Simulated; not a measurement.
Zn4SO3: rattling a relaxed structure

The structure comes from a generated guess, relaxed at this level; another structure or a mixture of phases may lie lower.

Theory: DFT PBE, scalar-relativistic, plane waves, PAW. Plane waves to 420 eV, a k mesh through Γ of 12×12×4 on the computed 8-atom cell and Gaussian smearing (0.10 eV); no spin polarisation.

The cell below (8 atoms, space group P-4m2 (No. 115)) is relaxed within its symmetry.

```cif
data_structure
_symmetry_space_group_name_H-M 'P 1'
_symmetry_Int_Tables_number 1
_cell_length_a 3.4588
_cell_length_b 3.4588
_cell_length_c 9.3507
_cell_angle_alpha 90.000
_cell_angle_beta 90.000
_cell_angle_gamma 90.000
_cell_volume 111.87
loop_
_atom_site_label
_atom_site_type_symbol
_atom_site_fract_x
_atom_site_fract_y
_atom_site_fract_z
_atom_site_occupancy
Zn1 Zn 0.50000 0.00000 0.66083 1
Zn2 Zn 0.00000 0.50000 0.88834 1
Zn3 Zn 0.50000 0.00000 0.11166 1
Zn4 Zn 0.00000 0.50000 0.33917 1
S1 S 0.50000 0.50000 0.50000 1
O1 O 0.00000 0.00000 0.77614 1
O2 O 0.50000 0.50000 0.00000 1
O3 O 0.00000 0.00000 0.22386 1
```

For the test it was strained at random (σ = 1.5 % a component), the atoms were moved at random (σ = 0.15 Å), and all was relaxed again on a coarse 6×6×4 mesh (in the run’s order of axes) with 0.20 eV smearing, with no symmetry imposed.

Question: Is the structure stable against such a distortion?

Answer: It returns, within 1 meV/atom of the unmoved cell on that mesh and with the same symmetry when read at 0.1 Å (C2 at 0.01 Å, so small strains and shifts remain). So it is stable against the distortions that fit this cell and that this random move excites. Modes that don't fit the cell aren't tested.

Wall times with 8 atoms in the input, where recorded: PBE single point, 6.3 s; PBE cell relaxation (2 runs), 2 to 2.1 min each. They ran on one thread of Intel Xeon 6975P-C (Granite Rapids). Launch command: `dft run input.yaml --threads 1 --pin off --max-ram 2560MiB --backend cpu --events-out ev --progress --plain --runs-dir out`. The times give a sense of scale, and aren't a controlled comparison. The hosts were shared, so the times are rough. The program was a development build.
